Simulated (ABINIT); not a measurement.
# TePt: single point with PBE

The system is TePt.

```
Pt Te
1.0
     0.00000    3.24504    3.24504
     3.24504    0.00000    3.24504
     3.24504    3.24504    0.00000
Pt Te
1 1
Cartesian
  0.0000 0.0000 0.0000
  1.6225 1.6225 1.6225
```

Measurements of this composition are mostly on another form, of space group No. 166.

```yaml
Program: ABINIT 10.8.3 (patched build)
Task: single point
Functional: PBE
Potentials_or_basis: JTH PAW PBE v2.0
Cutoff: 435 eV
k_mesh: 7 × 7 × 7
Occupations: fermi-dirac, width 0.05 eV
Spin: no spin polarisation
```

```yaml
Pressure: -9.9 GPa
Band_gap_on_the_k_mesh: none (metal or under the smearing width)
Valence_electrons_inside_the_program's_atomic_spheres: Pt 8.39; Te 3.00
```

Levels at points of the mesh, in eV from the Fermi level:
```
           k point  band 5  band 6  band 7  band 8  band 9  band 10  band 11  band 12
(0.00, 0.00, 0.00)   -2.02   -2.02    0.89    1.74    1.74     1.74     5.60     5.60
```

Run time: 18 s on 1 thread of Arm Neoverse V1, on a shared host, peak memory 0.12 GiB.

The run has no spin-orbit coupling, so splittings on Pt, Te are missing.
